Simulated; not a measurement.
CuO:

```
CELL_PARAMETERS angstrom
2.83633 0.00000 0.00000
-1.41816 2.45633 0.00000
0.00000 0.00000 2.76811
ATOMIC_POSITIONS crystal
Cu 0.00000 0.00000 0.00000
O 0.66667 0.33333 0.50000
```

Measurements of this composition are mostly on another form, of space group No. 15.

Program: an electronic-structure code. Alike in all runs: potentials or basis built-in PAW; no spin polarisation; cell as given; smearing fermi-dirac 0.05 eV. Hardware: 2 threads of Arm Neoverse V1 (shared host).

Task: Order these runs on this cell by their wall time, lowest first.
A. task band structure; level PBEsol+U; U Cu d U = 5.3 eV; k mesh 11 × 11 × 10; cutoff (eV) 420; points for each segment of the path 14; hubbard projectors ortho-atomic (the default); double counting fll (the default); mesh quality not flagged
B. task single point; level PBE; k mesh 11 × 11 × 10; cutoff (eV) 350; mesh quality not flagged
C. task band structure; level r2SCAN+U; U Cu d U = 5.3 eV; k mesh 11 × 11 × 10; cutoff (eV) 500; points for each segment of the path 14; hubbard projectors ortho-atomic (the default); double counting fll (the default); mesh quality not flagged
D. task single point; level PBE; k mesh 5 × 5 × 4; cutoff (eV) 420; mesh quality coarse

Result: D (0.49 s), B (1.6 s), A (4.5 s), C (9.1 s).

Caveats: some runs use coarse meshes; an odd number of electrons without spin polarisation forces a metal; a magnetic or distorted state may lie lower; the run has no spin polarisation; U without spin polarisation on a metal has little footing (some runs).
